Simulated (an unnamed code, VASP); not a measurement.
# Cross-check of Al26N27 (V_Al) between VASP and the unnamed code

Wanted: the spread between two codes on one cell, functional and k mesh. The cell is taken from a series of runs on this material, whose earlier steps may have relaxed, scaled, displaced or heated it; both programs get it as it stands.

Method: plane waves, with VASP 6.6.1 beside it; r2SCAN, in the unnamed code.

## 1. The structure

The cell holds 53 atoms: 26 Al and 27 N. Cell: a = 9.408 Å, b = 9.408 Å, c = 9.408 Å, α = 60.0°, β = 60.0°, γ = 60.0°. It derives from AlN (AlN (F-43m)). Nearest the centre at fractional (0.333, 0.667, 0.667): N35 at 2.17 Å, N43 at 2.17 Å, N41 at 2.18 Å, N44 at 2.21 Å, Al3 at 3.14 Å, Al11 at 3.14 Å, Al9 at 3.15 Å, Al17 at 3.15 Å.

Structure file:

```xyz
53
Lattice="0.0000 6.6525 6.6525 6.6525 0.0000 6.6525 6.6525 6.6525 0.0000" Properties=species:S:1:pos:R:3 pbc="T T T"
Al    6.6493    0.0060    6.6505
Al    8.8683    2.2265    6.6512
Al    4.4423    4.4318    0.0193
Al    2.2155    0.0067    2.2181
Al    4.4346    2.2255    2.2171
Al    6.6509    4.4417    2.2177
Al    4.4425    0.0278    4.4234
Al    6.6508    2.2261    4.4336
Al    8.8513    4.4318    4.4235
Al    6.6488    2.2240    8.8682
Al    2.2366    4.4317    2.2251
Al    4.4508    6.6345    2.2337
Al    2.2365    2.2337    4.4234
Al    4.4352    4.4418    4.4338
Al    6.6404    6.6422    4.4234
Al    4.4509    2.2418    6.6267
Al    6.6407    4.4319    6.6343
Al    6.6497    4.4409   11.0850
Al    8.8676    6.6586   11.0848
Al   11.0853    8.8765   11.0844
Al    2.2151    4.4404    6.6504
Al    4.4352    6.6595    6.6512
Al    6.6406    8.8860    6.6719
Al    4.4327    4.4402    8.8681
Al    6.6406    6.6803    8.8779
Al    8.8438    8.8942    8.8862
N     1.1096    1.1181    1.1096
N     3.3318    3.3336    1.1146
N     5.5475    5.5485    1.1141
N     3.3316    1.1229    3.3252
N     5.5454    3.3364    3.3282
N     7.7584    5.5495    3.3253
N     5.5475    1.1224    5.5405
N     7.7584    3.3336    5.5413
N    10.1294    5.4039    5.3952
N     1.1091    3.3354    3.3268
N     3.3313    5.5486    3.3303
N     5.5422    7.7693    3.3252
N     3.3312    3.3384    5.5406
N     5.5423    5.5496    5.5415
N     7.6123    7.9205    5.3950
N     5.5422    3.3336    7.7611
N     7.6126    5.4041    7.9122
N    10.1429    7.9336    7.9256
N     1.1092    5.5528    5.5445
N     3.3268    7.7705    5.5451
N     5.5442    9.9878    5.5444
N     3.3266    5.5535    7.7620
N     5.5427    7.7752    7.7669
N     7.7577    9.9908    7.7665
N     5.5441    5.5528    9.9794
N     7.7578    7.7748    9.9829
N     9.9781    9.9859    9.9776
```

## 2. The unnamed code: single point, r2SCAN

The unnamed code runs on its PAW soft_1 files.

A single point takes one fixed geometry, so differences don't come from the geometry; what else differs is listed under the comparison.

The input, input.yaml:

```yaml
crystal:
  checkpoint: "../q0_M3.relax.run"
  host: checkpoint
basis:
  ecutwfc: 500
  xc_grid: 2
hamiltonian:
  xc: r2scan
  pseudopotentials: { kind: paw, paw: { folder: soft_1 } }
kpoints:
  mp_grid: { grid: [2, 2, 2], shift: [0.5, 0.5, 0.5] }
magnetization:
  spin_polarized: true
  initial_magnetization: 3
  spin_locking: { lock_magnetization: hard }
scf:
  occupations: { method: fermi_dirac, width: 0.01 }
  max_iter: 80
output:
  forces: true
  eigenvalues: true
  charged_corrections:
    epsilon: 4.64
    static_epsilon: 8.51
    defect_position: [0.333333, 0.666667, 0.666667]
  eigenstates: { localisation: true }
  populations: true
  efg: {}
  band_densities: [{ bands: [v1, v1] }, { bands: [c1, c1] }]
  write_density: true
  write_potential: true
  volumetric_format: npy
checkpoint:
  read: "../q0_M3.relax.run"
  write: "../q0_M3.point.run"
  compress: false
  write_wavefunctions: false
  write_every: 100000
```

Started as:

```bash
$ dft run input.yaml --threads 8 --pin off --max-ram 15073MiB --backend cpu --events-out ev --progress --plain --runs-dir out
```

Numbers of over 12 decimals in the logs are rounded to 6 here.

Output:

```text
Warning: This run holds its total moment fixed (magnetization.spin_locking.lock_magnetization: hard) and mixes its density by anderson or broyden (scf.mixing.algorithm, typed or taken by auto). Slabs with a fixed moment have converged under broyden above another state at the same moment, at the default mixing steps and at smaller ones, and under scf.lower_state_search: standard, light or off a state that such a mixer [...]
crystal.checkpoint: the structure is that of <dir>, a `relax` run, at its step 6: its result, under r2scan at a charge of 0 e; 53 atoms read, 0 with a starting moment; crystal.structure_sha256 for this input is
Engine: dft, x86_64-unknown-linux-gnu
Pseudopotentials: kind: paw
Pseudopotential: Al, paw, valence charge 3, recommended cutoff 500 eV (meta_gga), soft_1/Al.paw
Pseudopotential: N, paw, valence charge 5, recommended cutoff 500 eV (meta_gga), soft_1/N.paw
Functional definition: r2SCAN
  parameter k0 = 0.174
  parameter k1 = 0.065
  parameter a1 = 4.9479
  exchange = r2scan_x(k0 = k0, k1 = k1, a1 = a1)
  correlation = r2scan_c
Crystal: 53 atoms, lattice volume = 588.824 Å³
Basis set: ecut = 500 eV, 15065 PW (Γ), exchange–correlation on 144×144×144 points (8 copies of the dense FFT grid, shifted against one another)
Bands: 161, of which v1, the nominal top of the filled ones, is band 107 counted from 1 (106 counted from 0)
Symmetry: 1 space group operations
Space group: P1 (ITA 1), of the structure as read, at distance tolerance 8.4e-5 Å
Magnetic group: BNS 1.1 (UNI 1), of the structure as read, at distance tolerance 8.4e-5 Å
k-points: 4 of 8 (time reversal used)
Non-local potential: Al, projectors of the file, l = 0: 2, l = 1: 2, l = 2: 1
Non-local potential: N, projectors of the file, l = 0: 2, l = 1: 2, l = 2: 1
PAW form: soft (Blöchl's): semilocal exchange-correlation on the pseudo side does not see the compensation charge
PAW frozen core: Al, regenerated for the run's functional (the file was generated under x = pbe(κ = 0.804, μ = 0.219515), c = pbe(β = 0.066725))
PAW frozen core: N, regenerated for the run's functional (the file was generated under x = pbe(κ = 0.804, μ = 0.219515), c = pbe(β = 0.066725))
PAW one-centre angular grid: Al, 302 points (default); XC on 160 Gauss nodes
PAW one-centre angular grid: N, 302 points (default); XC on 160 Gauss nodes
Initial density: read from a saved state, or passed on in memory by an earlier SCF of this step, an earlier step, the calling program or the single point that the run made first
Stability of the state it starts from, as read at its close in the collinear treatment: not read, because the mixer in use, unlike msr1, does not test its closes by its own steps (another_mixer); its run was given moments
Starting moments: Σ|m| = 3 μB on 53 of 53 sites; this step starts from the density that it was given
Initial wavefunctions: pseudopotential atomic-orbital guess — the wavefunctions supplied were not used: k-point sampling differs
Functional: x = r2scan, c = r2scan; τ floored in thin density (d = 2e-4 eV/Å³)
iter 1 solved again at ethr=3.07e-5 eV; its pass at ethr=3.10e-3 eV (dr2=6.54e-2 eV) is discarded
SCF iter   1: F=—  HF=-24517.581341 eV  |F-HF|=—  |Δ(HF+E_count)|=         —  Δρ=2.10e-3 (↑1.61e-3 ↓2.10e-3)  dr2=6.84e-2  dr2_τ=1.37e-3  dr2_m=2.94e-3  M=3.000 μB ∫|m|=3.362 μB  β_m=1.20  ethr=3.07e-5  ⟨swp⟩=9.8  Hψ=9637  notcnv=0  defer=6
preconditioner: auto → Resta (q_TF=auto, 2.303 Å⁻¹)  ε∞=3.7  [insulator: Δε(μ)=0.632 eV  Ē_g=13.609 eV  σ=0.010 eV  W_gap=1.00  n_scr=112 (ndim 8)  ℏωp=22.3 eV  f_vac=0.000  D(μ)=0.00/eV (n_scr^D=0)  ε∞_Penn≈3.7]
spin=Collinear: Resta preconditioning applied to the charge; magnetization (m = ρ↑ − ρ↓) channel mixes plain (no charge-response kernel on spin).
SCF iter   2: F=—  HF=-24517.579861 eV  |F-HF|=—  |Δ(HF+E_count)|=   1.48e-3  Δρ=1.44e-3 (↑1.03e-3 ↓1.44e-3)  dr2=3.67e-2  dr2_τ=1.69e-4  dr2_m=6.24e-4  M=3.000 μB ∫|m|=3.348 μB  β_m=1.20  ethr=3.07e-5  ⟨swp⟩=2.5  Hψ=2429  notcnv=0  defer=98  κ⁻¹=1.0e0(r=1)
SCF iter   3: F=—  HF=-24517.576626 eV  |F-HF|=—  |Δ(HF+E_count)|=   3.24e-3  Δρ=7.75e-4 (↑7.75e-4 ↓7.21e-4)  dr2=1.18e-2  dr2_τ=1.04e-4  dr2_m=2.18e-5  M=3.000 μB ∫|m|=3.342 μB  β_m=1.20  ethr=1.72e-5  ⟨swp⟩=3.5  Hψ=2350  notcnv=0  defer=98  κ⁻¹=2.7e-1(r=2)
[...]
atom  51  N  V_zz =    -0.143943   η = 0.6910   by run symmetry: allowed
            electrostatic potential = -515.405965 V   contact ρ = 1411.122635 e/Å³   contact ρ_s (e/Å³): all electrons -0.017489, valence -0.016715
  atom  52  Al V_zz =    -0.900413   η = 0.9639   by run symmetry: allowed
            electrostatic potential = -1229.777995 V   contact ρ = 10108.149565 e/Å³   contact ρ_s (e/Å³): all electrons -0.151837, valence -0.147453
  atom  53  N  V_zz =    -0.190906   η = 0.3319   by run symmetry: allowed
            electrostatic potential = -515.493209 V   contact ρ = 1411.394172 e/Å³   contact ρ_s (e/Å³): all electrons +0.102314, valence +0.187304
--- Band table (eV; the first three rows and the last of 8) ---
  k-point 0 ↑: bands = [... 103 lower, 5.6476, 5.6552, 5.6553, 5.8822, 5.8824, 10.8729, 11.0171, 11.0985, ... 50 higher]
  k-point 1 ↑: bands = [... 103 lower, 5.5313, 5.5733, 5.6545, 5.8162, 5.8527, 10.3929, 11.2416, 11.3304, ... 50 higher]
  k-point 2 ↑: bands = [... 103 lower, 5.5312, 5.5734, 5.6544, 5.8162, 5.8526, 10.3929, 11.2415, 11.3304, ... 50 higher]
  k-point 3 ↓: bands = [... 103 lower, 5.7869, 6.6068, 7.2419, 7.8523, 7.8798, 10.4084, 11.2863, 11.3452, ... 50 higher]
--- Löwdin populations: 53 sites ---
  site symbol       q [e]    m [muB]
     0     Al      1.9003     0.0002
     1      N      6.0290    -0.0003
     2     Al      1.9011     0.0002
     3      N      6.0363     0.0004
     4     Al      1.8970    -0.0197
     5      N      6.0361     0.0006
     6     Al      1.9012     0.0002
     7      N      6.0362     0.0004
     8     Al      1.9056    -0.0011
     9      N      6.0304    -0.0002
    10     Al      1.9070    -0.0015
    11      N      6.0355     0.0006
    12     Al      1.8970    -0.0197
    13      N      6.0361     0.0006
    14     Al      1.9070    -0.0015
    15      N      6.0355     0.0006
    16     Al      1.8976    -0.0205
    17      N      5.8053     0.7069
    18     Al      1.8973    -0.0067
    19      N      6.0196     0.0709
    20     Al      1.8970    -0.0197
    21      N      6.0361     0.0006
    22     Al      1.8970    -0.0205
    23      N      6.0204     0.0745
[...]
45     Al      1.8969    -0.0197
    46      N      6.0361     0.0006
    47     Al      1.8973    -0.0067
    48      N      6.0195     0.0710
    49     Al      1.8970    -0.0197
    50      N      6.0361     0.0006
    51     Al      1.8970    -0.0205
    52      N      6.0205     0.0744
  spilling = 0.007958 (of n_electrons = 213.000000)
--- Band densities, each state counted as filled ---
  window                                       electrons  max residual (eV)  cut levels
  bands: [v1, v1]                    1.000000 + 1.000000             2.4e-4           2
  bands: [c1, c1]                    1.000000 + 1.000000             2.9e-4           2
```

Elapsed: 63 s, on 8 threads of AMD EPYC 7R43 (Zen 3), shared host; peak memory 4.6 GiB.

## 3. VASP: single point, r2SCAN

The same cell, functional, mesh and smearing now go to VASP, with its own data sets.

Lines of VASP's logs that name or quote its potential files are left out.

The input, INCAR:

```
SYSTEM = Al26N27
PREC = Accurate
ENCUT = 580
EDIFF = 1E-06
NELM = 200
ISMEAR = -1
SIGMA = 0.01
LREAL = Auto
ALGO = Normal
METAGGA = R2SCAN
LASPH = .TRUE.
NBANDS = 144
ISPIN = 2
MAGMOM = 0 0 -0 0 -0 -0 -0 -0 -0 -0 -0 -0 -0 -0 -0 -0 -0 -0 0 -0 0 0 -0 -0 -0 -0 -0 -0 0 -0 -0 0 0 0 0.48 0.06 0 0.06 0 0 0.48 0.06 0.48 0.49 -0 -0 0.06 -0 -0 0 0.06 0 0.06
LORBIT = 11
LWAVE = .FALSE.
LCHARG = .FALSE.
ISIF = 2
ISYM = 0
NUPDOWN = 3
GGA_COMPAT = .FALSE.
LMIXTAU = .TRUE.
KPAR = 4
```

The input, POSCAR:

```
Al26N27
1.0
    0.0000000000      6.6525027110      6.6525027110
    6.6525027110      0.0000000000      6.6525027110
    6.6525027110      6.6525027110      0.0000000000
Al N
26 27
Direct
    0.0005428459      0.9991542496      0.0003609994
    0.0007063943      0.9990964592      0.3339769818
    0.0006613502      0.0022395600      0.6655234667
    0.0007039797      0.3327208724      0.0003103340
    0.0006018051      0.3326665320      0.3339331223
    0.0006380136      0.3327295721      0.6670308890
    0.0006506644      0.6642696791      0.0035257246
    0.0006731349      0.6657888089      0.3339567689
    0.0002970184      0.6646426582      0.6658818828
    0.3339662459      0.9990939181      0.0003458233
    0.3322198541      0.0022629179      0.3339438363
    0.3320083606      0.0037575343      0.6652877097
    0.3322567344      0.3326707275      0.0035157496
    0.3337417446      0.3327421532      0.3339474459
    0.3325997830      0.3323301050      0.6658481771
    0.3320260913      0.6640919250      0.0049658070
    0.3326165335      0.6646398064      0.3335868921
    0.6671308889      0.9991603449      0.0004243252
    0.6670970931      0.9991567145      0.3338121915
    0.6670871244      0.9991080349      0.6672229186
    0.6670994367      0.3325908593      0.0003766829
    0.6670792144      0.3327241677      0.3339717743
    0.6702165781      0.3326918135      0.6655249081
    0.6670890437      0.6659536515      0.0003596184
    0.6702437042      0.6642725614      0.3339406389
    0.6716667024      0.6640945098      0.6653052660
    0.0840305784      0.0827597735      0.0840408930
    0.0839064069      0.0836358502      0.4171999280
    0.0838142505      0.0836596580      0.7502302776
    0.0839170200      0.4159297288      0.0848793030
    0.0841247759      0.4161746793      0.4174022037
    0.0839063140      0.4159505587      0.7502867660
    0.0838354489      0.7490148502      0.0848877737
    0.0839181486      0.7490473560      0.4171921776
    0.0503304540      0.7606655764      0.7619787388
    0.4173687398      0.0827170864      0.0840032414
    0.4169549928      0.0836584485      0.4171012984
    0.4173150118      0.0825296200      0.7505674281
    0.4169741209      0.4158878606      0.0848572633
    0.4170472216      0.4159504759      0.4171693272
    0.4286452698      0.3823271850      0.7619534633
    0.4173175404      0.7493231791      0.0837800893
    0.4286830847      0.7606736455      0.3836527302
    0.4296307908      0.7617384397      0.7629423588
    0.7506952610      0.0827477431      0.0839911140
    0.7507597483      0.0827792635      0.4172999960
    0.7506909404      0.0827354260      0.7506662312
    0.7507601393      0.4160180057      0.0840389004
    0.7515547152      0.4159577731      0.4172129705
    0.7515632944      0.4158985054      0.7502403238
    0.7506994940      0.7493904840      0.0839881020
    0.7515868394      0.7490325376      0.4171207818
    0.7505029888      0.7493257239      0.7505767927
```

The input, KPOINTS:

```
Points of the shifted mesh
8
Reciprocal
 0.2500000000  0.2500000000  0.2500000000 1
 0.2500000000  0.2500000000  0.7500000000 1
 0.2500000000  0.7500000000  0.2500000000 1
 0.2500000000  0.7500000000  0.7500000000 1
 0.7500000000  0.2500000000  0.2500000000 1
 0.7500000000  0.2500000000  0.7500000000 1
 0.7500000000  0.7500000000  0.2500000000 1
 0.7500000000  0.7500000000  0.7500000000 1
```

The projector-augmented-wave data sets are Al and N (PBE family, release 64).

Started as:

```bash
$ mpirun -np 8 vasp_std
```

Output:

```text
[banner, memory and clock lines left out]
running    8 mpi-ranks, on    1 nodes
[...]
|                                                                             |
|           W    W    AA    RRRRR   N    N  II  N    N   GGGG   !!!           |
|           W    W   A  A   R    R  NN   N  II  NN   N  G    G  !!!           |
|           W    W  A    A  R    R  N N  N  II  N N  N  G       !!!           |
|           W WW W  AAAAAA  RRRRR   N  N N  II  N  N N  G  GGG   !            |
|           WW  WW  A    A  R   R   N   NN  II  N   NN  G    G                |
|           W    W  A    A  R    R  N    N  II  N    N   GGGG   !!!           |
|                                                                             |
|     For optimal performance we recommend to set                             |
|       NCORE = 2 up to number-of-cores-per-socket                            |
|     NCORE specifies how many cores store one orbital (NPAR=cpu/NCORE).      |
|     This setting can greatly improve the performance of VASP for DFT.       |
[...]
|                                                                             |
|     You enforced a specific xc type in the INCAR file but a different       |
|     [... a line on the potential file left out ...]
|     I HOPE YOU KNOW WHAT YOU ARE DOING!                                     |
|                                                                             |

 LDA part: xc-table for (None), standard interpolation
 POSCAR, INCAR and KPOINTS ok, starting setup
[...]
entering main loop
       N       E                     dE             d eps       ncg     rms          rms(c)
DAV:   1     0.859325569770E+03    0.85933E+03   -0.10776E+05  4608   0.149E+03
DAV:   2    -0.500326931534E+03   -0.13597E+04   -0.13022E+04  5776   0.296E+02
DAV:   3    -0.610794373052E+03   -0.11047E+03   -0.10913E+03  5488   0.908E+01
DAV:   4    -0.612730190234E+03   -0.19358E+01   -0.19294E+01  5392   0.127E+01
[...]
DAV:  19    -0.501277266035E+03   -0.38631E-04   -0.12533E-05  5048   0.113E-02    0.512E-03
DAV:  20    -0.501277276631E+03   -0.10597E-04   -0.27057E-06  3864   0.686E-03    0.364E-03
DAV:  21    -0.501277277365E+03   -0.73384E-06   -0.73137E-07  3104   0.301E-03
   1 F= -.50127728E+03 E0= -.50127728E+03  d E =-.349505E-11  mag=     3.0000
```

Hardware: 8 MPI ranks of Intel Xeon Platinum 8488C (Sapphire Rapids), shared host.

OUTCAR, selected parts (step 3):

```text
  FREE ENERGIE OF THE ION-ELECTRON SYSTEM (eV)
  ---------------------------------------------------
  free  energy   TOTEN  =      -501.2772773651 eV

  energy  without entropy=     -501.2772773651  energy(sigma->0) =     -501.27727737

 magnetization (x)
# of ion       s       p       d       tot
------------------------------------------
    1       -0.000   0.000   0.000  -0.000
    2       -0.000   0.000   0.000  -0.000
    3       -0.003  -0.003   0.000  -0.006
    4       -0.000   0.000   0.000  -0.000
    5       -0.000  -0.000   0.000  -0.000
    6       -0.000  -0.000   0.000  -0.000
    7       -0.003  -0.003   0.000  -0.006
    8       -0.000  -0.000   0.000  -0.000
    9       -0.003  -0.003   0.000  -0.006
   10       -0.001  -0.001   0.000  -0.001
   11       -0.003  -0.003   0.000  -0.006
   12       -0.003  -0.004   0.000  -0.006
   13       -0.003  -0.003   0.000  -0.006
[...]
--------------------------------------------------
tot          0.062   2.031   0.000   2.093
```

The run ends at a pressure of -6.97 GPa, with forces up to 0.21 eV/Å.

## 4. Comparison

Known differences besides the potentials themselves: VASP starts from the moments at which the unnamed code ended; VASP keeps PBE cores, the unnamed code makes them for the functional; the cutoff is 500 eV in the unnamed code and 580 eV in VASP (PREC = Accurate, projectors in real space); site moments are counted in spheres of each program's own size. Total energies have different zeros and are not compared.

Compared:

| quantity | unnamed code | VASP | difference |
| --- | --- | --- | --- |
| total moment, fixed by the input (μB) | 3.00 | 3.00 | 0.00 |
| moment on N44 (μB) | 0.48 | 0.47 | +0.02 |
| moment on N43 (μB) | 0.48 | 0.46 | +0.02 |
| moment on N35 (μB) | 0.48 | 0.46 | +0.02 |
| moment on N41 (μB) | 0.48 | 0.46 | +0.02 |
| moment on N38 (μB) | 0.06 | 0.06 | 0.00 |
| moment on N53 (μB) | 0.06 | 0.06 | 0.00 |
| moment on N42 (μB) | 0.06 | 0.06 | 0.00 |
| moment on N36 (μB) | 0.06 | 0.05 | 0.00 |

Forces on 8 of the 53 atoms, those with the largest forces and the largest differences (eV/Å; atoms numbered as in POSCAR):

| atom | unnamed code x, y, z | VASP x, y, z |
| --- | --- | --- |
| Al3 | 0.121, -0.025, 0.014 | 0.133, -0.027, 0.017 |
| Al11 | 0.014, -0.022, 0.120 | 0.020, -0.030, 0.130 |
| Al12 | -0.058, 0.152, -0.058 | -0.049, 0.149, -0.056 |
| Al13 | 0.017, 0.116, -0.027 | 0.022, 0.126, -0.034 |
| Al16 | -0.058, -0.059, 0.150 | -0.054, -0.055, 0.144 |
| Al23 | -0.024, 0.118, 0.013 | -0.026, 0.131, 0.012 |
| Al26 | 0.152, -0.059, -0.058 | 0.152, -0.051, -0.057 |
| N44 | -0.120, -0.118, -0.118 | -0.123, -0.120, -0.120 |

The forces differ by 4.0 meV/Å r.m.s., which is 7.7 % of the r.m.s. force of 0.052 eV/Å (both taken over all components).

## 5. What came out

```json
{
  "r.m.s. force difference (single point, r2SCAN)": "4.0 meV/Å"
}
```

**Reading.** The r.m.s. force difference is 4.0 meV/Å (single point, r2SCAN), within the 12 meV/Å picked in this series as the mark of a large difference. Such differences can come from data sets, numerical settings and the points named under the comparisons, not from the functional's error against experiment.

[Lines on the potential files, build, host, timing and source positions are cut from VASP's logs without a mark.]

[Logs are printed without paths, hosts, clocks, repeated set-up lines and the standing remarks that a program may print on its own settings, such as how far it seeks lower states.]

[Hosts, paths, dates, database ids (printed as entryN), source tags and the programs' standing remarks are cut or masked in the printed files.]

[VASP runs that did not converge can be left out without a line of their own.]
